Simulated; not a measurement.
Theory: DFT PBE, scalar-relativistic, plane waves, PAW. All cells share a 420 eV cutoff and Γ-centred k meshes spaced at most about 0.3 Å⁻¹ (about 0.25 or finer for metals, 2π included). No spin polarisation in the final relaxations.

These are static total energies at zero pressure. All come from trial cells, and lower structures may exist.

Task: Order these relaxed structures of LaF4 by energy, lowest first, with the energy over the lowest of them.
1.

```
La F
1.0
     4.04354    0.00000    0.00000
    -2.02177    3.50181    0.00000
     0.00000    0.00000    6.51868
La F
1 4
Direct
  0.00000 0.00000 0.00000
  0.33333 0.66667 0.81743
  0.33333 0.66667 0.18257
  0.66667 0.33333 0.18257
  0.66667 0.33333 0.81743
```

2.

```
La F
1.0
    -2.81541    2.81541    2.01588
     2.81541   -2.81541    2.01588
     2.81541    2.81541   -2.01588
La F
1 4
Direct
  0.00000 0.00000 0.00000
  0.38921 0.21848 0.60769
  0.21848 0.61079 0.82927
  0.61079 0.78152 0.39231
  0.78152 0.38921 0.17073
```

3.

```
La F
1.0
     0.00000    3.57068    5.01432
     2.11840    0.00000    5.01432
     2.11840    3.57068    0.00000
La F
1 4
Direct
  0.50000 0.50000 0.50000
  0.00000 0.50000 0.50000
  0.50000 0.00000 0.00000
  0.83602 0.16398 0.83602
  0.16398 0.83602 0.16398
```

4.

```
La F
1.0
    -2.80454    2.80454    2.80454
     2.80454   -2.80454    2.80454
     2.80454    2.80454   -2.80454
La F
1 4
Direct
  0.00000 0.00000 0.00000
  0.50000 0.50000 0.50000
  0.50000 0.00000 0.00000
  0.00000 0.00000 0.50000
  0.00000 0.50000 0.00000
```

Result: 4 (0 meV/atom), 2 (58 meV/atom), 3 (170 meV/atom), 1 (244 meV/atom). Forms: 4 Im-3m; 2 I4/m; 3 Fmmm; 1 P6/mmm. Counting F atoms around La (those within 1.25 times the shortest such distance or 1.15 times the sum of covalent radii): cell 4 has La 8; cell 2 has La 12; cell 3 has La 6; cell 1 has La 12.

No dispersion correction is applied, so the spacing and binding between layers, chains or molecules are poorly described (P6/mmm), and this can change margins and order among such cells. In Im-3m, I4/m, Fmmm, P6/mmm an odd number of electrons in the primitive cell allows no gap without spin; a larger cell or a magnetic state could open one. A magnetic state wasn't ruled out in cells without spin, among them Im-3m, I4/m, P6/mmm. Cells relaxed within their symmetry can be saddle points. Some types were kept out of the candidates beforehand, so the set may lack a known form.

Cost: 4 of the runs behind this (PBE cell relaxation; inputs of 5 atoms) took 14 s to 3.2 min of wall time each, on one thread of Arm Neoverse V2. Launch command: `dft run input.yaml --threads 1 --pin off --max-ram 2560MiB --backend cpu --events-out ev --progress --plain --runs-dir out`. The hosts were shared, so the times are rough. The program was a development build.
